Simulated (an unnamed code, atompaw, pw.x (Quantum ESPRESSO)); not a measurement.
# pw.x on fcc Ru: one setting changed

Potential: PAW, atompaw 4.2.0.5, LDA (PW92); core [Ar] 3d10, reference 4s2 4p6 4d7 5s1 5p0; waves: 4s (bound): rc 1.50 bohr; 5s (bound): rc 1.80 bohr; 4p (bound): rc 1.75 bohr; 5p (bound, empty): rc 2.05 bohr; 4d (bound): rc 1.80 bohr; 4d channel at 2.3 Ry: rc 1.80 bohr; local part: bessel scheme, radius 1.65 bohr; core correction: smooth core density matched at 1.15 bohr; augmentation: besselshape compensation charge, radius 1.55 bohr; PAW radius 2.05 bohr; waves and projectors: custom rrkj gramschmidtortho.

The reference run (k-mesh 15³, cutoffs 75/750 Ry, Fermi–Dirac 0.01 Ry, mixing_beta 0.4, conv_thr 1e-9, no spin) gives 3.65 GPa at 13.127 Å³/atom, where all-electron LAPW gives 0.99 GPa. This run, with its own iteration cap, changes ecutrho/ecutwfc to 1, a wrong or extreme entry chosen on purpose.

```
&control
  calculation='scf', prefix='x', pseudo_dir='./', outdir='./tmp', tstress=.true., disk_io='none'
/
&system
  ibrav=0, nat=1, ntyp=1, ecutwfc=75, ecutrho=75, nbnd=16,
  occupations='smearing', smearing='fd', degauss=0.01
/
&electrons
  conv_thr=1e-09, mixing_beta=0.4, electron_maxstep=70
/
ATOMIC_SPECIES
Ru 1.0 Ru.UPF
CELL_PARAMETERS angstrom
  0.00000000 1.87231319 1.87231319
  1.87231319 0.00000000 1.87231319
  1.87231319 1.87231319 0.00000000
ATOMIC_POSITIONS crystal
Ru 0.0000 0.0000 0.0000
K_POINTS automatic
15 15 15 0 0 0
```

```bash
pw.x < Ru.scf.in > Ru.scf.out
```

**Question.** How does the run end?

**Answer.** It stops with "set_cutoff: ecutrho <= ecutwfc?!?".

```
Error in routine set_cutoff (1):
     ecutrho <= ecutwfc?!?
```

The run took about 0.6 s on one core of a shared server CPU.

Quantum ESPRESSO was version 7.5.
